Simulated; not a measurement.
# TiW: further runs on a relaxed guess

Aim: for this structure of TiW, see whether it has a gap, which orbitals make up the states near it and how charge is shared.

Computed with an electronic-structure code (DFT PBE, scalar-relativistic, plane waves, PAW, unless a step's input says otherwise).

1 further run of the same task is left out (set aside as unsound or not needed).

### 1 Starting point

It takes space group P-6m2 (No. 187, hexagonal). The conventional cell has a = 2.805 Å, b = 2.805 Å, c = 4.875 Å, α = 90.00°, β = 90.00°, γ = 120.00°. Ti (site symmetry -6m2) has 6 Ti at 2.81 Å and 6 W at 2.93 Å as nearest neighbours. W (site symmetry -6m2) has 6 W at 2.81 Å and 6 Ti at 2.93 Å as nearest neighbours.

As a file:

```xyz
2
Lattice="2.8053 0.0000 0.0000 -1.4026 2.4294 0.0000 0.0000 0.0000 4.8748" Properties=species:S:1:pos:R:3 pbc="T T T"
Ti    0.0000    0.0000    0.0000
W     0.0000    1.6196    2.4374
```

The cell was relaxed beforehand at this level, from a database cell with other species swapped in; it needn't be the stable form of this composition. At a tolerance of 0.05 Å it has space group P-6m2 (No. 187); it has 16.61 Å³/atom, an uncorrected energy of +0.27 eV/atom over the elements.

### 2 Static run: bands, density of states and charges

The input, input.yaml:

```yaml
crystal:
  lattice:
    - [2.8052745999, 0.0, 0.0]
    - [-1.4026373, 2.4294390681, 0.0]
    - [0.0, 0.0, 4.8748405643]
  atoms:
    - { symbol: Ti, position: [0.0, 0.0, 0.0] }
    - { symbol: W, position: [0.3333333333, 0.6666666667, 0.5] }
basis:
  ecutwfc: 420
kpoints:
  mp_grid: { grid: [24, 24, 12] }
  band_path:
    path:
      - [[0.0, 0.0, 0.0], [0.5, 0.0, 0.0], [0.33333333, 0.33333333, 0.0], [0.0, 0.0, 0.0], [0.0, 0.0, 0.5], [0.5, 0.0, 0.5], [0.33333333, 0.33333333, 0.5], [0.0, 0.0, 0.5]]
      - [[0.5, 0.0, 0.5], [0.5, 0.0, 0.0]]
      - [[0.33333333, 0.33333333, 0.5], [0.33333333, 0.33333333, 0.0]]
    npoints: 14
hamiltonian:
  xc: pbe
scf:
  occupations: { method: gaussian, width: 0.1 }
  n_extra_bands: 6
output:
  forces: true
  stress: true
  eigenvalues: true
  populations: true
  dos: { projected: true, de: 0.02, nscf_kmesh: { grid: [29, 29, 15] } }
  bader: true
```

Started as:

```console
$ dft run input.yaml --threads 1 --pin off --max-ram 2560MiB --backend cpu --events-out ev --progress --plain --runs-dir out
```

Output:

```text
Warning: RAYON_NUM_THREADS=1 ignored (pool sized by the plan → 1); use --threads N
scf.n_extra_bands = 6 over 13 filled bands (N_el = 26.0): the run solves 19 bands
Engine: dft, x86_64-unknown-linux-gnu
Pseudopotentials: kind: paw
Pseudopotential: Ti, paw, valence charge 12, recommended cutoff 420 eV (normal), Ti.paw
Pseudopotential: W, paw, valence charge 14, recommended cutoff 420 eV (normal), W.paw
Functional definition: PBE
  parameter kappa = 0.804
  parameter beta = 0.06672455060314922
  exchange = pbe_x(kappa = kappa, mu = beta*pi^2/3)
  correlation = pbe_c(beta = beta)
Crystal: 2 atoms, lattice volume = 33.223 Å³
Basis set: ecut = 420 eV, 665 PW (Γ), exchange–correlation on 40×40×72 points (8 copies of the dense FFT grid, shifted against one another)
Bands: 19, of which v1, the nominal top of the filled ones, is band 13 counted from 1 (12 counted from 0)
Symmetry: 12 space group operations
Space group: P-6m2 (ITA 187), of the structure as read, at distance tolerance 3.2e-5 Å
k-points: 427 of 6912 (time reversal used)
Non-local potential: Ti, projectors of the file, l = 0: 3, l = 1: 2, l = 2: 3, l = 3: 1
Non-local potential: W, projectors of the file, l = 0: 3, l = 1: 2, l = 2: 2, l = 3: 1
PAW form: soft (Blöchl's): semilocal exchange-correlation on the pseudo side does not see the compensation charge
PAW one-centre angular grid: Ti, 590 points (default); XC on 64 Gauss nodes
PAW one-centre angular grid: W, 590 points (default); XC on 64 Gauss nodes
Initial density: superposition of atomic densities (neutral atoms: chi_scale 0, normalization atom), corrected by the library's trained network
Initial wavefunctions: pseudopotential atomic-orbital guess
Functional: x = pbe(κ = 0.804, μ = 0.2195149727645171), c = pbe(β = 0.06672455060314922)
SCF iter   1: F=—  HF=-12883.968010 eV  |F-HF|=—  |Δ(HF+E_count)|=         —  Δρ=1.28e-2  dr2=1.77e-1  ethr=1.77e-3  ⟨swp⟩=5.0  Hψ=33290  notcnv=0
preconditioner: auto → Kerker (q_TF=auto, 2.619 Å⁻¹)  [metal: Δε(μ)=0.009 eV  Ē_g=4.850 eV  σ=0.100 eV  W_gap=0.05  n_scr=10 (ndim 8)  ℏωp=20.4 eV  f_vac=0.000  D(μ)=3.05/eV (n_scr^D=36)]
SCF iter   2: F=—  HF=-12883.956733 eV  |F-HF|=—  |Δ(HF+E_count)|=   1.13e-2  Δρ=7.08e-3  dr2=5.20e-2  ethr=6.81e-4  ⟨swp⟩=1.0  Hψ=11529  notcnv=0
SCF iter   3: F=—  HF=-12883.952040 eV  |F-HF|=—  |Δ(HF+E_count)|=   4.69e-3  Δρ=8.46e-4  dr2=1.84e-4  ethr=2.00e-4  ⟨swp⟩=1.0  Hψ=7677  notcnv=0
SCF iter   4: F=—  HF=-12883.952043 eV  |F-HF|=—  |Δ(HF+E_count)|=   2.27e-6  Δρ=2.24e-4  dr2=1.52e-5  ethr=7.09e-7  ⟨swp⟩=2.2  Hψ=9841  notcnv=0
SCF iter   5: F=—  HF=-12883.952025 eV  |F-HF|=—  |Δ(HF+E_count)|=   1.74e-5  Δρ=3.47e-5  dr2=3.06e-7  ethr=5.84e-8  ⟨swp⟩=2.0  Hψ=9932  notcnv=0
SCF iter   6: F=-12883.952025 eV  HF=-12883.952025 eV  |F-HF|=1.40e-8  |Δ(HF+E_count)|=   5.13e-9  Δρ=6.59e-6  dr2=2.37e-8  ethr=3.85e-10  ⟨swp⟩=7.4  Hψ=31969  notcnv=0
SCF 1 converged in 6 iterations: F = -12883.952025 eV  dr2 = 2.37e-8
NSCF: frozen V_eff on 129 k-points
NSCF: frozen V_eff on 680 k-points
SCF converged after 6 iterations
Free energy (F): -12883.952025 eV
Harris-Foulkes:  -12883.952025 eV  (|F-HF|=1.40e-8)
Internal energy: -12883.935620 eV  (E = F + TS)
E sigma→0 (E₀):  -12883.943823 eV
Entropy (-TS):   -0.016405 eV (-8.203 meV/atom)
Fermi energy:    17.596846 eV
--- Per-component energies (eV) ---
  E_band       = -250.723139
  E_kinetic    = 721.834236
  E_local      = -1439.360933  (includes V_loc(G=0)·N_el)
  E_nonlocal   = 9.418346
  E_hartree    = 556.745082
  E_xc         = -363.921759
  E_vxc        = -360.150583  (∫ρ·V_xc dr)
  E_paw        = -9610.195628  (= ΣΔE_a)
  E_vpaw       = -295.955429  (= ΣTr[D̂ρ^β])
  E_aug_tail   = 0.000066  (compensation charges beyond the density's cutoff)
  E_ewald      = -2758.455030
  E_smearing   = -0.016405  (= −TS)
  E_closure    = 0.000000  (closes the sum)
  Σ components = -12883.952025   (vs F -12883.952025, Δ=0.00e0)
--- Forces (eV/Å), atoms counted from 1 ---
  atom   1  Ti     0.00000000    -0.00000000     0.00000000
  atom   2  W     -0.00000000     0.00000000     0.00000000
  max |Σ_I F_I| component: 1.85e-17 eV/Å
--- Stress (GPa, compression-positive) ---
        0.000244      -0.000000       0.000000
       -0.000000       0.000244       0.000000
        0.000000       0.000000       0.005991
  P = ⅓ Tr σ = 0.0022 GPa (0.022 kbar)
--- Band table (eV; the first three rows and the last of 427) ---
  k-point 0: bands = ["-56.0397", "-39.0664", "-20.3801", "-19.7501", "-19.7501", "-15.2613", "-14.9650", "-14.9650", "9.6844", "13.2622", "17.3391", "17.4407", "17.4407", "17.5821", "18.6621", "18.6621", "19.6498", "19.6498", "21.3880"]
  k-point 1: bands = ["-56.0397", "-39.0665", "-20.3784", "-19.7501", "-19.7501", "-15.2643", "-14.9650", "-14.9650", "9.7338", "13.2570", "17.2209", "17.4307", "17.4307", "17.5501", "18.6360", "18.6360", "19.7021", "19.7021", "21.3823"]
  k-point 2: bands = ["-56.0397", "-39.0666", "-20.3739", "-19.7501", "-19.7501", "-15.2724", "-14.9651", "-14.9651", "9.8764", "13.2358", "16.8976", "17.4051", "17.4051", "17.4810", "18.5692", "18.5692", "19.8452", "19.8452", "21.3598"]
  k-point 426: bands = ["-55.9408", "-38.9262", "-20.4745", "-20.4654", "-20.1897", "-15.4588", "-15.4493", "-15.1584", "15.1093", "15.2780", "15.5833", "15.6599", "16.3039", "17.3239", "18.8202", "18.8989", "21.2256", "21.5658", "25.0413"]
--- Löwdin populations: 2 sites ---
  site symbol       q [e]
     0     Ti     11.7411
     1      W     14.0178
  spilling = 0.009271 (of n_electrons = 26.000000)
--- Bader charges: 2 sites ---
  site symbol  charge [e]  shift [e]
     0     Ti      0.7187     0.0024
     1      W     -0.7187     0.0024
  estimated error of the sums over rays = 4.4e-4 e
```

Wall time 86 s (1 thread of Intel Xeon at 2.70GHz, shared host); peak memory 0.58 GiB.

Per atom:

| atom | Löwdin electrons | Bader charge (e) | Bader volume (Å³) |
| --- | --- | --- | --- |
| Ti1 | 11.74 | +0.72 | 12.6 |
| W2 | 14.02 | -0.72 | 20.6 |

The Löwdin counts miss 0.24 of the 26 electrons, which the atomic orbitals do not span, so they are no charges.

bands.tsv at the labelled points (eV, zero at the Fermi level; the bands nearest the Fermi level):

```tsv
point	band 10	band 11	band 12	band 13	band 14	band 15	band 16	band 17
Γ	-4.33	-0.26	-0.16	-0.16	-0.01	1.06	1.06	2.05
M	-3.42	-2.77	-0.67	-0.14	0.39	0.56	3.90	4.05
K	-2.10	-2.00	-1.90	-1.34	0.10	0.90	3.09	3.16
Γ	-4.33	-0.26	-0.16	-0.16	-0.01	1.06	1.06	2.05
A	-4.66	-1.84	-0.37	-0.27	-0.27	0.73	0.73	3.02
L	-4.00	-2.28	-1.47	1.37	1.43	1.70	2.04	3.92
H	-2.32	-2.01	-1.94	-1.29	-0.27	1.22	1.30	3.63
A	-4.66	-1.84	-0.37	-0.27	-0.27	0.73	0.73	3.02
L	-4.00	-2.28	-1.47	1.37	1.43	1.70	2.04	3.92
M	-3.42	-2.77	-0.67	-0.14	0.39	0.56	3.90	4.05
H	-2.32	-2.01	-1.94	-1.29	-0.27	1.22	1.30	3.63
K	-2.10	-2.00	-1.90	-1.34	0.10	0.90	3.09	3.16
```

Counts of states by energy window (eV from the Fermi level), total and by projection:

| from | to | total | Ti 4s | Ti 3d | W 6s | W 5d |
| --- | --- | --- | --- | --- | --- | --- |
| -7 | -6 | 0.22 | 0.05 | 0.00 | 0.13 | 0.01 |
| -6 | -5 | 0.30 | 0.07 | 0.02 | 0.16 | 0.03 |
| -5 | -4 | 0.97 | 0.14 | 0.11 | 0.23 | 0.45 |
| -4 | -3 | 1.91 | 0.26 | 0.32 | 0.10 | 1.18 |
| -3 | -2 | 2.09 | 0.07 | 0.60 | 0.10 | 1.25 |
| -2 | -1 | 2.27 | 0.06 | 0.86 | 0.06 | 1.18 |
| -1 | 0 | 2.16 | 0.06 | 1.02 | 0.05 | 0.92 |
| 0 | 1 | 3.02 | 0.10 | 1.75 | 0.06 | 0.92 |
| 1 | 2 | 2.15 | 0.03 | 1.19 | 0.02 | 0.81 |
| 2 | 3 | 1.98 | 0.02 | 1.27 | 0.02 | 0.65 |

The solved bands begin to run out at 3.1 eV, so nothing above is shown.

Below -7 eV lie 16 or so more states.

### 3 Variant: hubbard.sites [{species: W, l: d, u_eff: 1.0}], hubbard.double_counting amf, preconditioner local_kerker

The input, input.yaml:

```yaml
crystal:
  lattice:
    - [2.8052745999, 0.0, 0.0]
    - [-1.4026373, 2.4294390681, 0.0]
    - [0.0, 0.0, 4.8748405643]
  atoms:
    - { symbol: Ti, position: [0.0, 0.0, 0.0] }
    - { symbol: W, position: [0.3333333333, 0.6666666667, 0.5] }
basis:
  ecutwfc: 420
kpoints:
  mp_grid: { grid: [24, 24, 12] }
hamiltonian:
  xc: pbe
  hubbard: { sites: [{ species: W, l: d, u_eff: 1.0 }], double_counting: amf }
scf:
  occupations: { method: gaussian, width: 0.1 }
  mixing: { preconditioner: local_kerker }
output:
  forces: true
  eigenvalues: true
  stress: true
```

Started as:

```console
$ dft run input.yaml --threads 1 --pin off --max-ram 2560MiB --backend cpu --events-out ev --progress --plain --runs-dir out
```

Output (excerpt; [...] marks lines left out):

```text
Warning: RAYON_NUM_THREADS=1 ignored (pool sized by the plan → 1); use --threads N
Ti: projections on atomic orbitals take those of the free atom [Ne] 3s2 3p6 3d2 4s2, of charge +0.00 (hamiltonian.pseudopotentials.projection_atoms); the dataset's partial waves leave at most 4.1e-7 of an orbital's norm unspanned inside its sphere
W: projections on atomic orbitals take those of the free atom [Kr 4d10 4f14] 5s2 5p6 5d4 6s2, of charge +0.00 (hamiltonian.pseudopotentials.projection_atoms); the dataset's partial waves leave at most 6.5e-5 of an orbital's norm unspanned inside its sphere
[...]
Pseudopotentials: kind: paw
Pseudopotential: Ti, paw, valence charge 12, recommended cutoff 420 eV (normal), Ti.paw
Pseudopotential: W, paw, valence charge 14, recommended cutoff 420 eV (normal), W.paw
Functional definition: PBE
[...]
Crystal: 2 atoms, lattice volume = 33.223 Å³
[...]
SCF converged after 11 iterations
Free energy (F): -12883.966558 eV
[...]
E sigma→0 (E₀):  -12883.958528 eV
Entropy (-TS):   -0.016060 eV (-8.030 meV/atom)
Fermi energy:    17.593711 eV
[...]
DFT+U double counting: amf (around mean field; hamiltonian.hubbard.double_counting)
--- Forces (eV/Å), atoms counted from 1 ---
  atom   1  Ti     0.00000000    -0.00000000     0.00000000
  atom   2  W     -0.00000000     0.00000000     0.00000000
[...]
--- Stress (GPa, compression-positive) ---
       -0.085675      -0.000000       0.000000
       -0.000000      -0.085675       0.000000
        0.000000       0.000000       0.485450
  P = ⅓ Tr σ = 0.1047 GPa (1.047 kbar)
--- Band table (eV; the first three rows and the last of 427) ---
  k-point 0: bands = ["-56.0378", "-39.0695", "-20.3763", "-19.7478", "-19.7478", "-15.2633", "-14.9674", "-14.9674", "9.6827", "13.2092", "17.3129", "17.4303", "17.4303", "17.5812", "18.6599", "18.6599", "19.6743"]
[...]
Occupation matrices written to <dir>
```

It took 46 s on 1 thread of Intel Xeon at 2.70GHz, shared host; peak memory 0.66 GiB.

| run | ending | energy change | pressure (GPa) | gap (eV) | force (eV/Å) | cycles | time |
| --- | --- | --- | --- | --- | --- | --- | --- |
| step 2 | converged | 0 | 0.0 | 0.00 | 0.00 | 6 | 86 s |
| variant | converged | -7.3 meV/atom (U changed: no physical gain or loss) | 0.1 | 0.00 | 0.00 | 11 | 46 s |

Changing the Hubbard U and mixing moves the energy by -7.3 meV/atom. The U term adds an energy of its own, so the shift says nothing about which run is better.

### 4 Outcome

| quantity | value |
| --- | --- |
| gap | none (metal) |
| states at the Fermi level | 3.00 per eV per cell |
| Bader charges | Ti +0.72, W -0.72 e |

It comes out metallic. Of the projected weight within 0.25 eV of the Fermi level, the largest part is Ti 3d (60 %) and W 5d (34 %). Bader charges reach 0.7 e, so charge transfer in this metal is moderate. Spin-orbit coupling is left out, which matters for the bands of W.
